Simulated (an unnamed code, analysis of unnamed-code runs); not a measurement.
# Charge-transition level of N on an O site in ZnO (PBEsol), part 2 of 3

Subject: N on an O site in ZnO. Wanted: its charge-transition level, in one set-up (PBEsol, 72-site cell, PBEsol lattice, 420 eV, k: the single point 1/4 1/4 1/4 then 2x2x2 shifted 0.5 0.5 0.5, started with the impurity moved along one bond). The model is a cell of 72 host atoms with 1 O taken out and 1 N put in. The level is the Fermi energy at which two charge states have equal formation energy, after a correction for the images of the charge. A local or semilocal functional is the cheapest first rung.

unnamed code; PBEsol, 72-site cell, PBEsol lattice, 420 eV, k: the single point 1/4 1/4 1/4 then 2x2x2 shifted 0.5 0.5 0.5, started with the impurity moved along one bond.

So far: Starting point; Relaxation, charge 0.

### 3. Relaxation, charge −1

Level of this step: plane-wave PAW DFT, PBEsol; relaxation of all atoms of a defect supercell (unnamed code).

The input displaces the atoms at random before the relaxation, so that it can leave a symmetric saddle if there is one.

relax1/input.yaml reads:

```yaml
relax:
  f_tol: 0.02
  max_steps: 80
  random_displacement: { amplitude: 0.02, seed: 611 }
crystal:
  lattice:
    - [9.69022245, 0.0, 0.0]
    - [-4.84511122, 8.39197881, 0.0]
    - [0.0, 0.0, 10.42819828]
  atoms:
    - { symbol: Zn, position: [0.111111111, 0.222222222, 0.250014941] }
    - { symbol: Zn, position: [0.222222222, 0.111111111, 1.4941e-05] }
    - { symbol: O, position: [0.222222222, 0.111111111, 0.189490059] }
    - { symbol: O, position: [0.111111111, 0.222222222, 0.439490059] }
    - { symbol: Zn, position: [0.111111111, 0.222222222, 0.750014941] }
    - { symbol: Zn, position: [0.222222222, 0.111111111, 0.500014941] }
    - { symbol: O, position: [0.222222222, 0.111111111, 0.689490059] }
    - { symbol: O, position: [0.111111111, 0.222222222, 0.939490059] }
    - { symbol: Zn, position: [0.111111111, 0.555555556, 0.250014941] }
    - { symbol: Zn, position: [0.222222222, 0.444444444, 1.4941e-05] }
    - { symbol: O, position: [0.222222222, 0.444444444, 0.189490059] }
    - { symbol: O, position: [0.111111111, 0.555555556, 0.439490059] }
    - { symbol: Zn, position: [0.111111111, 0.555555556, 0.750014941] }
    - { symbol: Zn, position: [0.222222222, 0.444444444, 0.500014941] }
    - { symbol: O, position: [0.222222222, 0.444444444, 0.689490059] }
    - { symbol: O, position: [0.111111111, 0.555555556, 0.939490059] }
    - { symbol: Zn, position: [0.111111111, 0.888888889, 0.250014941] }
    - { symbol: Zn, position: [0.222222222, 0.777777778, 1.4941e-05] }
    - { symbol: O, position: [0.222222222, 0.777777778, 0.189490059] }
    - { symbol: O, position: [0.111111111, 0.888888889, 0.439490059] }
    - { symbol: Zn, position: [0.111111111, 0.888888889, 0.750014941] }
    - { symbol: Zn, position: [0.222222222, 0.777777778, 0.500014941] }
    - { symbol: O, position: [0.222222222, 0.777777778, 0.689490059] }
    - { symbol: O, position: [0.111111111, 0.888888889, 0.939490059] }
    - { symbol: Zn, position: [0.444444444, 0.222222222, 0.250014941] }
    - { symbol: Zn, position: [0.555555556, 0.111111111, 1.4941e-05] }
    - { symbol: O, position: [0.555555556, 0.111111111, 0.189490059] }
    - { symbol: O, position: [0.444444444, 0.222222222, 0.439490059] }
    - { symbol: Zn, position: [0.444444444, 0.222222222, 0.750014941] }
    - { symbol: Zn, position: [0.555555556, 0.111111111, 0.500014941] }
    - { symbol: O, position: [0.555555556, 0.111111111, 0.689490059] }
    - { symbol: O, position: [0.444444444, 0.222222222, 0.939490059] }
    - { symbol: Zn, position: [0.444444444, 0.555555556, 0.250014941] }
    - { symbol: Zn, position: [0.555555556, 0.444444444, 1.4941e-05] }
    - { symbol: O, position: [0.555555556, 0.444444444, 0.189490059] }
    - { symbol: "N", position: [0.444444444, 0.555555556, 0.453874135] }
    - { symbol: Zn, position: [0.444444444, 0.555555556, 0.750014941] }
    - { symbol: Zn, position: [0.555555556, 0.444444444, 0.500014941] }
    - { symbol: O, position: [0.555555556, 0.444444444, 0.689490059] }
    - { symbol: O, position: [0.444444444, 0.555555556, 0.939490059] }
    - { symbol: Zn, position: [0.444444444, 0.888888889, 0.250014941] }
    - { symbol: Zn, position: [0.555555556, 0.777777778, 1.4941e-05] }
    - { symbol: O, position: [0.555555556, 0.777777778, 0.189490059] }
    - { symbol: O, position: [0.444444444, 0.888888889, 0.439490059] }
    - { symbol: Zn, position: [0.444444444, 0.888888889, 0.750014941] }
    - { symbol: Zn, position: [0.555555556, 0.777777778, 0.500014941] }
    - { symbol: O, position: [0.555555556, 0.777777778, 0.689490059] }
    - { symbol: O, position: [0.444444444, 0.888888889, 0.939490059] }
    - { symbol: Zn, position: [0.777777778, 0.222222222, 0.250014941] }
    - { symbol: Zn, position: [0.888888889, 0.111111111, 1.4941e-05] }
    - { symbol: O, position: [0.888888889, 0.111111111, 0.189490059] }
    - { symbol: O, position: [0.777777778, 0.222222222, 0.439490059] }
    - { symbol: Zn, position: [0.777777778, 0.222222222, 0.750014941] }
    - { symbol: Zn, position: [0.888888889, 0.111111111, 0.500014941] }
    - { symbol: O, position: [0.888888889, 0.111111111, 0.689490059] }
    - { symbol: O, position: [0.777777778, 0.222222222, 0.939490059] }
    - { symbol: Zn, position: [0.777777778, 0.555555556, 0.250014941] }
    - { symbol: Zn, position: [0.888888889, 0.444444444, 1.4941e-05] }
    - { symbol: O, position: [0.888888889, 0.444444444, 0.189490059] }
    - { symbol: O, position: [0.777777778, 0.555555556, 0.439490059] }
    - { symbol: Zn, position: [0.777777778, 0.555555556, 0.750014941] }
    - { symbol: Zn, position: [0.888888889, 0.444444444, 0.500014941] }
    - { symbol: O, position: [0.888888889, 0.444444444, 0.689490059] }
    - { symbol: O, position: [0.777777778, 0.555555556, 0.939490059] }
    - { symbol: Zn, position: [0.777777778, 0.888888889, 0.250014941] }
    - { symbol: Zn, position: [0.888888889, 0.777777778, 1.4941e-05] }
    - { symbol: O, position: [0.888888889, 0.777777778, 0.189490059] }
    - { symbol: O, position: [0.777777778, 0.888888889, 0.439490059] }
    - { symbol: Zn, position: [0.777777778, 0.888888889, 0.750014941] }
    - { symbol: Zn, position: [0.888888889, 0.777777778, 0.500014941] }
    - { symbol: O, position: [0.888888889, 0.777777778, 0.689490059] }
    - { symbol: O, position: [0.777777778, 0.888888889, 0.939490059] }
  host:
    repeats: [3, 3, 2]
    atoms:
      - { symbol: Zn, position: [0.333333333, 0.666666667, 0.500029882] }
      - { symbol: Zn, position: [0.666666667, 0.333333333, 2.9882e-05] }
      - { symbol: O, position: [0.666666667, 0.333333333, 0.378980118] }
      - { symbol: O, position: [0.333333333, 0.666666667, 0.878980118] }
total_charge: -1
basis:
  ecutwfc: 420
  xc_grid: 2
hamiltonian:
  xc: pbesol
kpoints:
  mp_grid: { grid: [1, 1, 1], shift: [0.25, 0.25, 0.25] }
scf:
  occupations: { method: fermi_dirac, width: 0.01 }
  max_iter: 120
output:
  forces: true
  charged_corrections:
    epsilon: [5.3, 5.3, 5.35]
    static_epsilon: [10.12, 10.12, 10.97]
    defect_position: [0.444444, 0.555556, 0.43949]
checkpoint:
  write: "../relax1.run"
  compress: false
  write_wavefunctions: true
  write_every: 100000
```

Started as:

```bash
dft run input.yaml --threads 4 --pin off --max-ram 14131MiB --backend cpu --events-out ev --progress --plain --runs-dir out
```

Numbers of over 12 decimals in the logs are rounded to 6 here.

The program printed:

```text
[...]
Crystal: 72 atoms, lattice volume = 848.023 Å³
Basis set: ecut = 420 eV, 16571 PW (Γ), exchange–correlation on 144×144×144 points (8 copies of the dense FFT grid, shifted against one another)
Bands: 396, of which v1, the nominal top of the filled ones, is band 324 counted from 1 (323 counted from 0)
Symmetry: 1 space group operations
k-points: 1
[...]
SCF iter   1: F=—  HF=-138125.705801 eV  |F-HF|=—  |Δ(HF+E_count)|=         —  Δρ=2.16e-2  dr2=2.94e0  ethr=1.77e-3  ⟨swp⟩=7.0  Hψ=1671  notcnv=0  defer=2
[...]
SCF iter   8: F=-138124.838906 eV  HF=-138124.838907 eV  |F-HF|=1.03e-6  |Δ(HF+E_count)|=   4.07e-5  Δρ=2.49e-5  dr2=5.05e-6  ethr=1.54e-9  ⟨swp⟩=4.0  Hψ=1337  notcnv=0
SCF 1 converged in 8 iterations: F = -138124.838906 eV  dr2 = 5.05e-6
[...]
--- Relaxed structure (6 steps of the walk, 6 accepted, 0 SCFs on fresh bases) ---
  F+E_penalty+E_count = -138125.50576217 eV   max|allowed force component| = 1.452e-2 eV/Å
  atoms:
    - { symbol: Zn, position: [0.112329, 0.224955, 0.251782] }
    - { symbol: Zn, position: [0.222432, 0.110728, 0.001691] }
    [... 8 atoms left out ...]
    - { symbol: O, position: [0.221034, 0.444063, 0.185243] }
    [... 2 atoms left out ...]
    - { symbol: Zn, position: [0.230249, 0.448211, 0.498487] }
    - { symbol: O, position: [0.218715, 0.442917, 0.692080] }
    [... 17 atoms left out ...]
    - { symbol: Zn, position: [0.444092, 0.555864, 0.256810] }
    [... 1 atom left out ...]
    - { symbol: O, position: [0.555763, 0.443872, 0.185274] }
    - { symbol: N, position: [0.444527, 0.554880, 0.439759] }
    [... 1 atom left out ...]
    - { symbol: Zn, position: [0.551691, 0.447587, 0.497960] }
    [... 4 atoms left out ...]
    - { symbol: O, position: [0.555812, 0.778809, 0.185102] }
    [... 2 atoms left out ...]
    - { symbol: Zn, position: [0.551200, 0.769282, 0.498281] }
    - { symbol: O, position: [0.556624, 0.780767, 0.691931] }
    [... 25 atoms left out ...]
[key lines of the parts left out:]
SCF converged after 4 iterations
Free energy (F): -138125.505762 eV
Fermi energy:    8.491287 eV
```

Wall time 1.7 min (4 threads of Arm Neoverse V2, shared host); peak memory 2.1 GiB.

The steps of the relaxation:

```csv
step,energy less that of the first step (eV),largest force component (eV/Å)
1,0.0000,1.9083
2,-0.4377,1.2328
3,-0.6625,0.0841
4,-0.6648,0.1449
5,-0.6669,0.0145
6,-0.6669,0.0145
```

The atoms that moved most (Å, from the sites as typed, ahead of the random displacement, the mean shift of all atoms taken out):

```csv
atom,dx,dy,dz,length
N36,0.004,-0.004,-0.149,0.149
Zn46,-0.001,-0.069,-0.020,0.072
Zn14,0.060,0.034,-0.018,0.071
Zn33,-0.005,0.005,0.069,0.069
Zn37,-0.002,0.001,-0.067,0.067
Zn38,-0.053,0.028,-0.024,0.064
O43,-0.002,0.011,-0.048,0.049
O11,-0.010,-0.001,-0.046,0.047
```

Neighbours of N36 at the end:

```csv
atom,distance (Å)
Zn38,1.899
Zn14,1.900
Zn46,1.900
Zn33,1.908
Zn37,3.171
O39,3.234
O47,3.242
O15,3.243
O35,3.244
O4,3.246
O68,3.248
O11,3.250
O28,3.250
O60,3.250
O12,3.253
O43,3.253
```

Numbers from this step:

| Quantity | Value |
| --- | --- |
| free energy | -138125.5058 eV |

The relaxation ends 9.3 meV an atom lower than the displaced start, with a largest force component of 0.015 eV/Å.

### 4. Single point, charge 0

The relaxed structure is kept, and the final numbers are taken at the final level and k-points.

This step: plane-wave PAW DFT, PBEsol; single point of a defect supercell.

point0/input.yaml reads:

```yaml
crystal:
  lattice:
    - [9.69022245, 0.0, 0.0]
    - [-4.84511122, 8.39197881, 0.0]
    - [0.0, 0.0, 10.42819828]
  atoms:
    - { symbol: Zn, position: [0.110477971, 0.223115654, 0.249828845] }
    - { symbol: Zn, position: [0.221779185, 0.110316432, 0.001225248] }
    - { symbol: O, position: [0.221817064, 0.111329429, 0.190857728] }
    - { symbol: O, position: [0.10789328, 0.217930151, 0.439498012] }
    - { symbol: Zn, position: [0.111105655, 0.221603759, 0.749825873] }
    - { symbol: Zn, position: [0.222098755, 0.109916154, 0.49992281] }
    - { symbol: O, position: [0.222183754, 0.110300918, 0.689758806] }
    - { symbol: O, position: [0.110920027, 0.2211129, 0.939171829] }
    - { symbol: Zn, position: [0.110573029, 0.554877495, 0.250524907] }
    - { symbol: Zn, position: [0.222091578, 0.443950678, -0.001817112] }
    - { symbol: O, position: [0.220043036, 0.444044637, 0.186509886] }
    - { symbol: O, position: [0.111210706, 0.552444309, 0.440544258] }
    - { symbol: Zn, position: [0.111621743, 0.555319194, 0.749335351] }
    - { symbol: Zn, position: [0.226388745, 0.44064203, 0.497083329] }
    - { symbol: O, position: [0.221154892, 0.443101209, 0.688498382] }
    - { symbol: O, position: [0.110442152, 0.555347625, 0.938911428] }
    - { symbol: Zn, position: [0.110805562, 0.888877344, 0.250665088] }
    - { symbol: Zn, position: [0.222621316, 0.777072865, 0.000625531] }
    - { symbol: O, position: [0.222005055, 0.777541129, 0.190388353] }
    - { symbol: O, position: [0.112267986, 0.887016198, 0.440345742] }
    - { symbol: Zn, position: [0.111401172, 0.888274267, 0.750505805] }
    - { symbol: Zn, position: [0.22402229, 0.77567881, 0.499489414] }
    - { symbol: O, position: [0.222452886, 0.777346542, 0.689163645] }
    - { symbol: O, position: [0.111226917, 0.888281777, 0.940242235] }
    - { symbol: Zn, position: [0.444313525, 0.224453457, 0.251350433] }
    - { symbol: Zn, position: [0.555206018, 0.110438993, 0.001212918] }
    - { symbol: O, position: [0.554465393, 0.112198043, 0.190955399] }
    - { symbol: O, position: [0.44534375, 0.223089105, 0.441157988] }
    - { symbol: Zn, position: [0.443483235, 0.220641067, 0.752056211] }
    - { symbol: Zn, position: [0.555466351, 0.110575318, 0.500886382] }
    - { symbol: O, position: [0.555584551, 0.11105583, 0.690109312] }
    - { symbol: O, position: [0.444204929, 0.222102923, 0.941588059] }
    - { symbol: Zn, position: [0.44128995, 0.558104701, 0.254572833] }
    - { symbol: Zn, position: [0.554469799, 0.445038904, 0.000291001] }
    - { symbol: O, position: [0.553103368, 0.446713787, 0.190226883] }
    - { symbol: "N", position: [0.444788021, 0.554876664, 0.439694697] }
    - { symbol: Zn, position: [0.444298752, 0.555697085, 0.747812032] }
    - { symbol: Zn, position: [0.552551477, 0.446352064, 0.504734453] }
    - { symbol: O, position: [0.556963885, 0.442831096, 0.693705929] }
    - { symbol: O, position: [0.444035005, 0.555488614, 0.93756067] }
    - { symbol: Zn, position: [0.444791192, 0.889030836, 0.250424679] }
    - { symbol: Zn, position: [0.555659222, 0.777537371, -0.001868355] }
    - { symbol: O, position: [0.555547349, 0.779418426, 0.18647135] }
    - { symbol: O, position: [0.44700254, 0.888417148, 0.440366152] }
    - { symbol: Zn, position: [0.444607866, 0.888270781, 0.749263924] }
    - { symbol: Zn, position: [0.558752395, 0.773131285, 0.496907526] }
    - { symbol: O, position: [0.55678515, 0.778687764, 0.688538716] }
    - { symbol: O, position: [0.444175347, 0.88911235, 0.938885611] }
    - { symbol: Zn, position: [0.777195419, 0.222433797, 0.250289151] }
    - { symbol: Zn, position: [0.888881471, 0.110741259, -0.000124159] }
    - { symbol: O, position: [0.888030939, 0.11161263, 0.18932239] }
    - { symbol: O, position: [0.777205196, 0.222595655, 0.439976579] }
    - { symbol: Zn, position: [0.777359204, 0.222574574, 0.751224956] }
    - { symbol: Zn, position: [0.887907237, 0.111721849, 0.50142777] }
    - { symbol: O, position: [0.888442928, 0.111526216, 0.690627586] }
    - { symbol: O, position: [0.777462037, 0.22226008, 0.940673182] }
    - { symbol: Zn, position: [0.775154616, 0.555386957, 0.251388577] }
    - { symbol: Zn, position: [0.889174512, 0.444413226, 0.001258198] }
    - { symbol: O, position: [0.887510565, 0.44534001, 0.190985863] }
    - { symbol: O, position: [0.776143265, 0.554173671, 0.441212739] }
    - { symbol: Zn, position: [0.77901242, 0.556365329, 0.752096398] }
    - { symbol: Zn, position: [0.888830649, 0.444171998, 0.500920049] }
    - { symbol: O, position: [0.888918927, 0.444502945, 0.690164791] }
    - { symbol: O, position: [0.777546574, 0.555354708, 0.941643436] }
    - { symbol: Zn, position: [0.776367053, 0.889084952, 0.249835825] }
    - { symbol: Zn, position: [0.889263826, 0.777834433, 0.001270787] }
    - { symbol: O, position: [0.888333178, 0.777859942, 0.19088816] }
    - { symbol: O, position: [0.781643624, 0.891789274, 0.439479817] }
    - { symbol: Zn, position: [0.778123803, 0.888787577, 0.749790161] }
    - { symbol: Zn, position: [0.889427151, 0.777466761, 0.499951043] }
    - { symbol: O, position: [0.889382858, 0.777554156, 0.689773557] }
    - { symbol: O, position: [0.778556787, 0.888702075, 0.939187504] }
  host:
    repeats: [3, 3, 2]
    atoms:
      - { symbol: Zn, position: [0.333333333, 0.666666667, 0.500029882] }
      - { symbol: Zn, position: [0.666666667, 0.333333333, 2.9882e-05] }
      - { symbol: O, position: [0.666666667, 0.333333333, 0.378980118] }
      - { symbol: O, position: [0.333333333, 0.666666667, 0.878980118] }
basis:
  ecutwfc: 420
  xc_grid: 2
hamiltonian:
  xc: pbesol
kpoints:
  mp_grid: { grid: [2, 2, 2], shift: [0.5, 0.5, 0.5] }
magnetization:
  spin_polarized: true
  initial_magnetization: 1
  spin_locking: { lock_magnetization: hard }
scf:
  occupations: { method: fermi_dirac, width: 0.01 }
  max_iter: 120
output:
  forces: true
  charged_corrections:
    epsilon: [5.3, 5.3, 5.35]
    static_epsilon: [10.12, 10.12, 10.97]
    defect_position: [0.444444, 0.555556, 0.43949]
  eigenvalues: true
checkpoint:
  read: "../relax0.run"
  write: "../point0.run"
  compress: false
  write_wavefunctions: true
  write_every: 100000
```

The program printed:

```text
[...]
Crystal: 72 atoms, lattice volume = 848.023 Å³
Basis set: ecut = 420 eV, 16571 PW (Γ), exchange–correlation on 144×144×144 points (8 copies of the dense FFT grid, shifted against one another)
Bands: 396, of which v1, the nominal top of the filled ones, is band 324 counted from 1 (323 counted from 0)
Symmetry: 1 space group operations
[...]
k-points: 4 of 8 (time reversal used)
[...]
Stability of the state it starts from, as read at its close in the collinear treatment: not read negative (Ritz values of 1 − χ₀K, real part plus size of imaginary part, from 0.92 to 1.0, by its mixing steps under no symmetry); [...]
Starting moments: Σ|m| = 1 μB on 72 of 72 sites; this step starts from the density that it was given
[...]
--- Forces (eV/Å), atoms counted from 1 ---
  atom   1  Zn     0.01641770     0.00277900    -0.05162389
  atom   2  Zn     0.00502975     0.00805914     0.00527587
  [... 9 atoms left out ...]
  atom  12  O     -0.04014510    -0.01822021    -0.01683041
  [... 1 atom left out ...]
  atom  14  Zn    -0.05957384     0.16979834     0.07181639
  atom  15  O     -0.00939183    -0.03203734     0.00956070
  [... 17 atoms left out ...]
  atom  33  Zn     0.04686713    -0.02922337     0.08958723
  [... 1 atom left out ...]
  atom  35  O      0.05365898    -0.04496969    -0.11518796
  atom  36  N      0.07179744    -0.04444616    -0.02636884
  [... 1 atom left out ...]
  atom  38  Zn    -0.07595753     0.06060916    -0.16035278
  [... 5 atoms left out ...]
  atom  44  O      0.00543566     0.04871947    -0.00937230
  [... 1 atom left out ...]
  atom  46  Zn    -0.17030308    -0.03581494     0.07785411
  atom  47  O      0.01195974     0.03102338     0.00159738
  [... 25 atoms left out ...]
  max |Σ_I F_I| component: 3.88e-6 eV/Å
--- Band table (eV; the first three rows and the last of 8) ---
[...]
[... further k-points left out ...]
[key lines of the parts left out:]
SCF converged after 12 iterations
Magnetization: 1.0000 μB (324.0000 up, 323.0000 down)
Free energy (F): -138132.339592 eV
Fermi energy:    7.377847 (↑ 8.035377, ↓ 7.377847) eV
```

Wall time 4.3 min (4 threads); peak memory 6.3 GiB; 17 min of CPU time.

This step gave:

```
free energy                           : -138132.3396 eV
smearing term TS                      : 0.005816 eV
total moment                          : 1 μB
integral of the absolute spin density : 1.106 μB
spin contamination                    : 0.002800
```

(Continued in part 3 of 3.)

[Logs are printed without paths, hosts, clocks, repeated set-up lines and the standing remarks that a program may print on its own settings, such as how far it seeks lower states.]

[Hosts, paths, dates, database ids (printed as entryN), source tags and the programs' standing remarks are cut or masked in the printed files.]

[For some hosts the program warned that the k-mesh of the response run may be too coarse for force constants and the static dielectric constant; such warnings are not shown here.]
